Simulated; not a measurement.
# BaAg2Se2, a known structure type with other elements, at an estimated volume

```
CELL_PARAMETERS angstrom
4.46728 0.00000 0.00000
-2.23364 3.86878 0.00000
0.00000 0.00000 7.32732
ATOMIC_POSITIONS crystal
Ba 0.00000 0.00000 0.00000
Ag 0.33330 0.66670 0.62250
Ag 0.66670 0.33330 0.37750
Se 0.33330 0.66670 0.25290
Se 0.66670 0.33330 0.74710
```

The numbers come from plane-wave PAW DFT: PBE, no spin polarisation, 420 eV, 7×7×4 Γ-centred k points, fermi-dirac occupations (width 0.1 eV). Nothing was relaxed.

- Charges: Bader charges in e: Ba +1.32, Ag +0.21, Se -0.87. In the mean Ba gives up most and Se takes most.
- Electronic structure: The gap is 0.73 eV, direct at the points sampled.
- Band edges: Within 0.7 eV of the edges, the states project mainly on Se p (66 %) and Ag d (27 %) below the gap and on Ag s (33 %), Ba s (24 %) and Se s (22 %) above it.
- Forces: The largest is on Ag2 (and as large on other atoms): 0.09 eV/Å, components (0.00, 0.00, 0.09). It makes 180° with the line to a nearest neighbour, Se4 at 2.71 Å, pointing away from it.
- Formation energy: -0.88 eV an atom against the elements' usual phases (free molecules for gases, crystals otherwise, with no correction for O₂ or N₂), so it is bound against them; other compounds may still compete. Relaxing would lower it.

Origin: a known structure type with other elements, at an estimated volume, so it need not be a known compound.

Run time: the run behind this (5 atoms in its input) took 53 s of wall time on one thread (processor not recorded). The program was a development build.
